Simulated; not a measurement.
# A series in volume per atom on ZnF₂

All results are calculated. Kohn-Sham gap and band edges on the k mesh of a periodic cell at fixed atoms; k points in fractions of the reciprocal cell vectors; the gap counts as zero where a band crosses the Fermi level or it is under half the smearing width; plane waves with PAW datasets, Gamma-centred k mesh.

Cell of the first row (space group Fd-3m, No. 227):
```
CELL_PARAMETERS angstrom
0.00000 4.24390 4.24390
4.24390 0.00000 4.24390
4.24390 4.24390 0.00000
ATOMIC_POSITIONS crystal
Zn 0.25000 0.25000 0.25000
Zn 0.00000 0.00000 0.00000
F 0.12500 0.12500 0.12500
F 0.12500 0.62500 0.12500
F 0.12500 0.12500 0.62500
F 0.62500 0.12500 0.12500
```

Settings of every row: functional PBE; dispersion none; spin none; wave cutoff 420 eV; k mesh 6x6x6; occupations gaussian; smearing width 0.02 eV.

Limits: semilocal functionals tend to give too small a gap; the cell comes from a prototype or a list of computed structures and needn't be the stable phase.

Limits of some rows: xc potential rough in thin density (row 5, 6).

| row | volume per atom (Å³) | band gap (eV) | least direct gap (eV) |
| --- | --- | --- | --- |
| 1 | 25.479 | 4.308 | 4.308 |
| 2 | 26.348 | 4.329 | 4.329 |
| 3 | 27.216 | 4.335 | 4.335 |
| 4 | 28.085 | 4.327 | 4.327 |
| 5 | 28.954 | 4.305 | 4.305 |
| 6 | 29.822 | ? | ? |
| 7 | 30.691 | 4.231 | 4.231 |
| 8 | 31.849 | 4.16 | 4.16 |

Question: what band gap should row 6 give?

Worked fit of band gap. Take t = volume per atom − 28, in Å³. The shown rows have t = -2.521, -1.652, -0.784, 0.085, 0.954, 2.691, 3.849. Least squares give band gap = 4.3271 − 0.01335 × t − 0.007944 × t² eV; a straight line predicts inner rows, each left out in turn, worse (root mean square 0.029 against 0.0029 eV). The rows lie off it by -0.002, 0.002, 0.002, 0.001, -0.002, -0.003, 0.002, a smooth pattern that one more power would take up: the form is only approximate. The withheld row has t = 1.822, so the fit gives 4.3271 − 0.01335 × (1.822) − 0.007944 × (1.822)² = 4.276 eV.

The calculation gave 4.273 eV. The fit lies 0.003 eV (1.7 % of the column's range) above it; its largest miss of a shown row is 0.003 eV.

The other values of row 6: least direct gap 4.273 eV.

Time and hardware: 8 timed runs behind this (PBE single point; inputs of 6 atoms) took 5 to 76 s of wall time each (median 6.4 s), on one thread of Arm Neoverse V1. Launch command: `dft run input.yaml --threads 1 --pin off --max-ram 2560MiB --backend cpu --events-out ev --progress --plain --runs-dir out`. The hosts were shared, so the times are rough. The program was a development build.
